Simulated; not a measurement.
The calculation used DFT PBE, scalar-relativistic, plane waves, PAW. All cells share a 420 eV cutoff and Γ-centred k meshes spaced at most about 0.3 Å⁻¹ (about 0.25 or finer for metals, 2π included). No spin polarisation.

All energies are static (0 K, no zero-point motion).

Question: Which of these relaxed structures of Zn4S3O is the lowest in energy?
A.

```cif
data_structure
_symmetry_space_group_name_H-M 'I4/mmm'
_symmetry_Int_Tables_number 139
_cell_length_a 4.9012
_cell_length_b 4.9012
_cell_length_c 10.0636
_cell_angle_alpha 90.000
_cell_angle_beta 90.000
_cell_angle_gamma 90.000
_cell_volume 241.74
loop_
_atom_site_label
_atom_site_type_symbol
_atom_site_symmetry_multiplicity
_atom_site_Wyckoff_symbol
_atom_site_fract_x
_atom_site_fract_y
_atom_site_fract_z
_atom_site_occupancy
Zn1 Zn 4 c 0.00000 0.50000 0.00000 1
Zn2 Zn 4 e 0.00000 0.00000 0.20337 1
S1 S 4 d 0.50000 0.00000 0.25000 1
S2 S 2 b 0.50000 0.50000 0.00000 1
O1 O 2 a 0.00000 0.00000 0.00000 1
```

B.

```cif
data_structure
_symmetry_space_group_name_H-M 'Cmmm'
_symmetry_Int_Tables_number 65
_cell_length_a 7.0386
_cell_length_b 9.6555
_cell_length_c 3.5570
_cell_angle_alpha 90.000
_cell_angle_beta 90.000
_cell_angle_gamma 90.000
_cell_volume 241.74
loop_
_atom_site_label
_atom_site_type_symbol
_atom_site_symmetry_multiplicity
_atom_site_Wyckoff_symbol
_atom_site_fract_x
_atom_site_fract_y
_atom_site_fract_z
_atom_site_occupancy
Zn1 Zn 4 i 0.50000 0.27966 0.00000 1
Zn2 Zn 4 h 0.25083 0.00000 0.50000 1
S1 S 4 f 0.25000 0.25000 0.50000 1
S2 S 2 b 0.50000 0.00000 0.00000 1
O1 O 2 a 0.00000 0.00000 0.00000 1
```

Answer: A. The other, B, lies 44 meV/atom higher. Forms: A I4/mmm; B Cmmm. Both come from invented guesses. The lowest form computed isn't among them: it has S and O ordered on zinc blende sites, space group I-42m (No. 121), 17.9 Å³/atom and lies 298 meV/atom below the best shown.

Cells relaxed within their symmetry can be saddle points. Some structure types and database cells were kept out of the candidates from the start, so a known form may be missing.
